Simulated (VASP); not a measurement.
Crystal: WCl5.

```
W Cl
1.0
     6.09761    0.00000    0.00000
    -3.04880    5.28068    0.00000
     0.00000    0.00000    4.87644
W Cl
1 5
Direct
  0.00000 0.00000 0.00000
  0.33333 0.66667 0.00000
  0.66667 0.33333 0.00000
  0.50000 0.00000 0.50000
  0.50000 0.50000 0.50000
  0.00000 0.50000 0.50000
```

The cell was built by a generator and needn't be a form met in nature.

* Program: VASP 6.6.1
* Task: relaxation of cell and atoms
* Functional: PBE
* Potentials or basis: VASP PAW PBE potentials, release 64 (W_sv, Cl)
* Cutoff: 520 eV
* k mesh: 3 × 3 × 3
* Occupations: gaussian, width 0.15 eV
* Spin: no spin polarisation

At the start: pressure -4.2 GPa; volume 26.17 Å³/atom.

Q: How do energy, volume and symmetry change on relaxing?

A: Over 12 steps the energy falls by 812.3 meV/atom and the volume is 23.96 Å³/atom (-8.4 %); space group P6/mmm (No. 191, to 0.05 Å).

The path:
| step | energy change (eV) | largest force (eV/Å) | pressure (GPa) | volume (Å³) |
| --- | --- | --- | --- | --- |
| 1 | 0.0000 | 0.0000 | -4.17 | 157.02 |
| 2 | -1.1817 | 0.0000 | -3.32 | 141.65 |
| 3 | -3.3342 | 0.0000 | 8.46 | 111.26 |
| 4 | -3.7937 | 0.0000 | 10.67 | 110.91 |
| 5 | -3.8342 | 0.0000 | 13.32 | 110.42 |
| 6 | -4.3875 | 0.0000 | 7.98 | 119.27 |
| 7 | -4.8329 | 0.0000 | 1.45 | 136.30 |
| 8 | -4.8662 | 0.0000 | -0.04 | 142.09 |
| 9 | -4.8677 | 0.0000 | -0.17 | 143.58 |
| 10 | -4.8631 | 0.0000 | -0.90 | 146.59 |
| 11 | -4.8668 | 0.0000 | -0.71 | 145.01 |
| 12 | -4.8737 | 0.0000 | -0.19 | 143.78 |

Final structure:
```yaml
crystal:
  lattice:
    - [4.94445, 0.00000, 0.00000]
    - [-2.47222, 4.28202, 0.00000]
    - [0.00000, 0.00000, 6.79082]
  atoms:
    - { symbol: W, position: [0.00000, 0.00000, 0.00000] }
    - { symbol: Cl, position: [0.33333, 0.66667, 0.00000] }
    - { symbol: Cl, position: [0.66667, 0.33333, 0.00000] }
    - { symbol: Cl, position: [0.50000, 0.00000, 0.50000] }
    - { symbol: Cl, position: [0.50000, 0.50000, 0.50000] }
    - { symbol: Cl, position: [0.00000, 0.50000, 0.50000] }
```

Caveat: the k mesh is coarse (spacing up to 0.43 Å⁻¹), so the values aren't converged; this functional lacks dispersion, which binds the layers, so the pressure and a relaxed spacing across them are unreliable; an odd number of electrons without spin polarisation forces a metal; a magnetic or distorted state may lie lower.

Timing: the PBE cell relaxation behind this (6 atoms in its input) took 3.6 min of wall time on one MPI rank of AMD EPYC 7R13 (Zen 3). The command was `mpirun -np 1 vasp_std > vasp.out`. The host was shared with other jobs.
